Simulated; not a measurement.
An input:

```yaml
crystal:
  lattice:
    - [-2.2438589898, 2.2438589898, 1.2251470084]
    - [2.2438589898, -2.2438589898, 1.2251470084]
    - [2.2438589898, 2.2438589898, -1.2251470084]
  atoms:
    - { symbol: Mn, position: [0.0, 0.0, 0.0], spin: 3.0 }
    - { symbol: Mn, position: [0.75, 0.25, 0.5], spin: -3.0 }
hamiltonian:
  xc: rpbe
  pseudopotentials:
    kind: paw
    paw:
      Mn: "pseudopotentials/Mn.paw"
basis:
  ecutwfc: 420
  fft_grid_basis: typed
kpoints:
  mp_grid: { grid: [14, 14, 10], shift: [0, 0, 0] }
magnetization:
  spin_polarized: true
scf:
  occupations: { method: fermi_dirac, width: 0.05 }
relax:
  max_steps: 60
  f_tol: 0.01
  cell: {}
output:
  write_density: true
  write_potential: true
  elf: true
  volumetric_format: npy
```

Terminal output

```
Warning: crystal.symmetry: narrowed to the stabiliser of the k-point mesh — unitary ops 8 → 2; excluded 6 operations that carry a point of the 14×14×10 mesh (shift [0, 0, 0]) off the mesh (the run samples exactly the mesh kpoints.mp_grid names, as under crystal.symmetry.detect: false, and its converged state has the mesh's symmetry, not the crystal's; ε∞, the Born charges and the force constants of a linear response (`dielectric:` by the response, `phonons.method: dfpt`) are averaged over those of the crystal's operations that the state keeps within a tolerance, where `mesh_tensors`, `unaveraged_element` or `gamma_mean_max_change_ev_ang2` stands beside them; a row that `dielectric.field_direction` solves alone is averaged likewise, with nothing beside; a Γ-centred mesh of equal divisions is mapped onto itself by every operation and keeps the whole group, as does a half-shifted one under kpoints.further_shifts: images)
Engine: dft, x86_64-unknown-linux-gnu
Pseudopotentials: kind: paw
Pseudopotential: Mn, paw, valence charge 15, recommended cutoff 420 eV (normal) 
Functional definition: RPBE
  parameter kappa = 0.804
  parameter beta = 0.06672455060314922
  exchange = rpbe_x(kappa = kappa, mu = beta*pi^2/3)
  correlation = pbe_c(beta = beta)
Crystal: 2 atoms, lattice volume = 24.674 Å³
Basis set: ecut = 420 eV, 485 PW (Γ), exchange–correlation on 48×48×48 points (8 copies of the dense FFT grid, shifted against one another)
Bands: 22, of which v1, the nominal top of the filled ones, is band 15 counted from 1 (14 counted from 0)
Symmetry: 2 space group operations
k-points: 534 of 1960 (time reversal used)
Non-local potential: Mn, projectors of the file, l = 0: 3, l = 1: 2, l = 2: 3, l = 3: 1
PAW form: soft (Blöchl's): semilocal exchange-correlation on the pseudo side does not see the compensation charge
PAW frozen core: Mn, regenerated for the run's functional, and the local potential with it (the file was generated under x = pbe(κ = 0.804, μ = 0.2195149727645171), c = pbe(β = 0.06672455060314922))
PAW one-centre angular grid: Mn, 590 points (default); XC on 64 Gauss nodes
Initial density: superposition of atomic densities (chi_scale 0.1, normalization cell)
Starting moments: Σ|m| = 6 μB on 2 of 2 sites
Initial wavefunctions: pseudopotential atomic-orbital guess
Functional: x = rpbe, c = pbe(β = 0.06672455060314922)
SCF iter   1: F=—  HF=-7804.872967 eV  |F-HF|=—  |Δ(HF+E_count)|=         —  Δρ=5.17e-2 (↑5.17e-2 ↓5.17e-2)  dr2=1.44e0  dr2_m=1.50e-1  M=0.000 μB ∫|m|=5.271 μB  β_m=0.30  ethr=3.10e-3  ⟨swp⟩=3.6  Hψ=85168  notcnv=0
Mixer restart at iter 1: flushing history
SCF iter   2: F=—  HF=-7804.507692 eV  |F-HF|=—  |Δ(HF+E_count)|=   3.65e-1  Δρ=2.11e-2 (↑2.11e-2 ↓2.11e-2)  dr2=1.84e-1  dr2_m=4.11e-2  M=-0.000 μB ∫|m|=5.334 μB  β_m=0.38  ethr=3.10e-3  ⟨swp⟩=2.3  Hψ=38256  notcnv=0  defer=1468
SCF iter   3: F=—  HF=-7804.914674 eV  |F-HF|=—  |Δ(HF+E_count)|=         —  Δρ=5.62e-2 (↑5.62e-2 ↓5.62e-2)  dr2=2.34e-1  dr2_m=6.37e-1  M=0.000 μB ∫|m|=4.445 μB  β_m=1.00  ethr=6.15e-4  ⟨swp⟩=2.5  Hψ=34120  notcnv=0  defer=1468
Mixer restart at iter 3: flushing history
SCF iter   4: F=—  HF=-7806.512189 eV  |F-HF|=—  |Δ(HF+E_count)|=    1.60e0  Δρ=8.09e-2 (↑8.09e-2 ↓8.09e-2)  dr2=2.95e0  dr2_m=5.18e-1  M=0.000 μB ∫|m|=5.208 μB  β_m=0.38  ethr=1.67e-4  ⟨swp⟩=4.0  Hψ=60352  notcnv=0  defer=1468
SCF iter   5: F=—  HF=-7805.966844 eV  |F-HF|=—  |Δ(HF+E_count)|=   5.45e-1  Δρ=3.18e-2 (↑3.18e-2 ↓3.18e-2)  dr2=1.97e-1  dr2_m=1.44e-1  M=0.000 μB ∫|m|=4.327 μB  β_m=0.33  ethr=1.67e-4  ⟨swp⟩=4.4  Hψ=69832  notcnv=0  defer=756
...
basis re-selected at this cell: Δ(F+E_penalty+E_count) = -1.923e-6 eV, ΔP = +0.000 GPa vs the last step (what re-selecting the basis moved, of the pressure what is left beyond the Pulay correction that the steps carried, after the strain that the cell walked since its last selection, with what the two solves' SCF thresholds leave and, on support functions, any second-order correction that the steps lacked; it is no measure of the basis error at this ecutwfc). This SCF's stress stands 2.36e-2 GPa from its target on what of the cell is left free (relax.cell.stress_tol is 5.00e-2 GPa) and its largest allowed force component is 4.73e-4 eV/Å (relax.f_tol is 1.00e-2 eV/Å): within both
SCF converged after 7 iterations
Magnetization: 0.0000 μB (15.0000 up, 15.0000 down)
Absolute magnetization: 3.1561 μB (∫|ρ↑−ρ↓|, with the PAW one-centre terms)
Spin contamination: 1.1197 ħ² per cell (⟨S²⟩ above its minimum at these occupations)
Per-site moments (μB) at R_I (Å): [(1.4910968021077757, 1.0025390544574202), (-1.4910967409734017, 1.0025390544574202)]
Free energy (F): -7806.602815 eV
Harris-Foulkes:  -7806.602815 eV  (|F-HF|=2.73e-12)
Internal energy: -7806.576651 eV  (E = F + TS)
E sigma→0 (E₀):  -7806.589733 eV
Entropy (-TS):   -0.026163 eV (-13.082 meV/atom)
Fermi energy:    18.882294 eV
--- Per-component energies (eV) ---
  E_band       = -360.993642
  E_kinetic    = 612.593818
  E_local      = -3306.123983  (includes V_loc(G=0)·N_el)
  E_nonlocal   = 475.610213
  E_hartree    = 1370.074490
  E_xc         = -229.891276
  E_vxc        = -294.074981  (∫ρ·V_xc dr)
  E_paw        = -2604.787698  (= ΣΔE_a)
  E_vpaw       = -589.147646  (= ΣTr[D̂ρ^β])
  E_aug_tail   = -0.000019  (compensation charges beyond the density's cutoff)
  E_ewald      = -4123.952822
  E_core_change = -0.099375  (= ΣΔE_core)
  E_smearing   = -0.026163  (= −TS)
  E_closure    = 0.000000  (closes the sum)
  Σ components = -7806.602815   (vs F -7806.602815, Δ=0.00e0)
--- Forces (eV/Å), atoms counted from 1 ---
  atom   1  Mn     0.00047309    -0.00047309    -0.00000000
  atom   2  Mn    -0.00047309     0.00047309     0.00000000
  max |Σ_I F_I| component: 6.63e-10 eV/Å
--- Stress (GPa, compression-positive) ---
        0.006135       0.001170      -0.013282
        0.001170       0.006135      -0.013282
       -0.013282      -0.013282      -0.012151
  P = ⅓ Tr σ = 0.0000 GPa (0.000 kbar)
--- Band table (eV; the first three rows and the last of 1068) ---
  k-point 0 ↑: bands = ["-61.3435", "-59.6652", "-30.1823", "-29.7459", "-29.6890", "-28.2411", "-28.2105", "-28.0617", "10.6159", "14.5009", "16.8966", "17.5426", "17.7212", "17.8190", "18.4915", "18.6048", "19.1378", "19.2532", "20.5601", "20.7276", "27.1943", "37.3919"]
  k-point 1 ↑: bands = ["-61.3382", "-59.6601", "-30.1725", "-29.7802", "-29.6961", "-28.2475", "-28.2421", "-28.0681", "10.9380", "14.7362", "16.7594", "17.4096", "17.5231", "17.8699", "18.5027", "18.6145", "18.6829", "19.3658", "20.5609", "21.7563", "27.1911", "35.6991"]
  k-point 2 ↑: bands = ["-61.3242", "-59.6468", "-30.1465", "-29.8694", "-29.7144", "-28.3435", "-28.2448", "-28.0849", "11.8505", "15.3368", "16.4279", "16.8445", "17.0388", "17.9571", "18.3145", "18.6703", "18.8690", "19.8092", "20.5567", "23.5784", "27.2087", "32.4453"]
  k-point 533 ↓: bands = ["-61.2874", "-59.6117", "-30.1255", "-30.1049", "-29.7579", "-28.5551", "-28.2275", "-28.1336", "14.3166", "14.4569", "15.8941", "16.4898", "18.1806", "19.5028", "19.5120", "19.6030", "20.2074", "20.3145", "20.8743", "21.1381", "27.5307", "27.7344"]
--- Relaxed structure (20 steps of the walk, 20 accepted, 3 SCFs on fresh bases) ---
  F+E_penalty+E_count = -7806.60281461 eV   max|allowed force component| = 4.731e-4 eV/Å   (the final SCF, on the basis selected at the relaxed cell)
  cell:  # Å, volume = 23.2783 Å³
    - [-2.8999734695577892, 2.900408407194586, 1.2344584536853382]
    - [2.900408407194586, -2.8999734695577892, 1.2344584536853382]
    - [1.6252874039361338, 1.6252874039361338, -1.2336618646069362]
  atoms:
    - { symbol: Mn, position: [2.8692232026923263e-7, -2.8692232026923263e-7, 0.0] }
    - { symbol: Mn, position: [0.7499997130776799, 0.25000028692232024, 0.5000000000000001] }
```

Launched by

```sh
dft run input.yaml --threads 2 --pin off --max-ram 5120MiB --backend cpu --events-out ev --progress --plain --runs-dir out
```

On 2 threads of Intel(R) Xeon(R) Platinum 8488C (Sapphire Rapids) (shared host) this took about 700 s of wall time and 1300 s of CPU time.
